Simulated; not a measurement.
**Si₇Ge, before and after**

The guess for Si₇Ge was proposed by analogy with related compounds (P6_3mc, No. 186). Its size is a guess.

start:

Space group P6_3mc (No. 186). a = 7.684 Å, b = 7.684 Å, c = 6.337 Å, α = 90.00°, β = 90.00°, γ = 120.00°
```
atom  site  symmetry       x       y       z
  Si    2b       3m. 0.3333  0.6667  0.8750
  Si    6c       .m. 0.6667  0.8333  0.0000
  Si    6c       .m. 0.8333  0.6667  0.8750
  Ge    2b       3m. 0.6667  0.3333  0.0000
```

The calculation used DFT PBE, scalar-relativistic, plane waves, PAW. Cutoff 420 eV, Gaussian smearing, Γ-centred meshes. Cell and atoms relax first on a coarse mesh, the cell is then made exact in the group found at 0.06 to 0.08 Å, and last on a converged mesh; the steps can't lower the symmetry of their start. No spin polarisation.

end:

Space group P6_3mc (No. 186). a = 7.746 Å, b = 7.746 Å, c = 6.401 Å, α = 90.00°, β = 90.00°, γ = 120.00°
| atom | site | symmetry | x | y | z |
| --- | --- | --- | --- | --- | --- |
| Si | 2b | 3m. | 0.3333 | 0.6667 | 0.8809 |
| Si | 6c | .m. | 0.6679 | 0.8339 | 0.0003 |
| Si | 6c | .m. | 0.8356 | 0.6712 | 0.8725 |
| Ge | 2b | 3m. | 0.6667 | 0.3333 | 0.0009 |

The symmetry stays P6_3mc (No. 186). The volume per atom grows by 2.7 %, from 20.2 to 20.8 Å³. The shortest distance goes from 2.36 Å (Si–Ge and Si–Si) to 2.36 Å (Si–Si).

| Property | Result |
| --- | --- |
| Volume per atom | 20.79 Å³ |
| Density | 2.69 g/cm³ |
| Energy over the elements | +0.017 eV/atom |
| Gap on the 6×6×6 mesh of the 16-atom cell | 0.27 eV |

The zero of energy is the elements' standard structures at the same level; no fitted shifts are applied. The formation energy is too near zero to say whether this cell lies below the elements.

The last run used Gaussian smearing of 0.01 eV. Kohn–Sham gaps at this level usually fall short of measured ones. Small gaps are read on the mesh alone, and bands can cross between its points. Symmetry constrained the relaxation, so the result can be a saddle point.

Time and hardware: of two of the runs behind this (PBE cell relaxation; inputs of 16 atoms), the shorter took 1.7 min of wall time and the longer 8.4 min, on one thread of Intel Xeon at 2.5 GHz (Skylake/Cascade Lake). Launch command: `dft run input.yaml --threads 1 --pin off --max-ram 2560MiB --backend cpu --events-out ev --progress --plain --runs-dir out`. The hosts were shared, and the program was a development build.
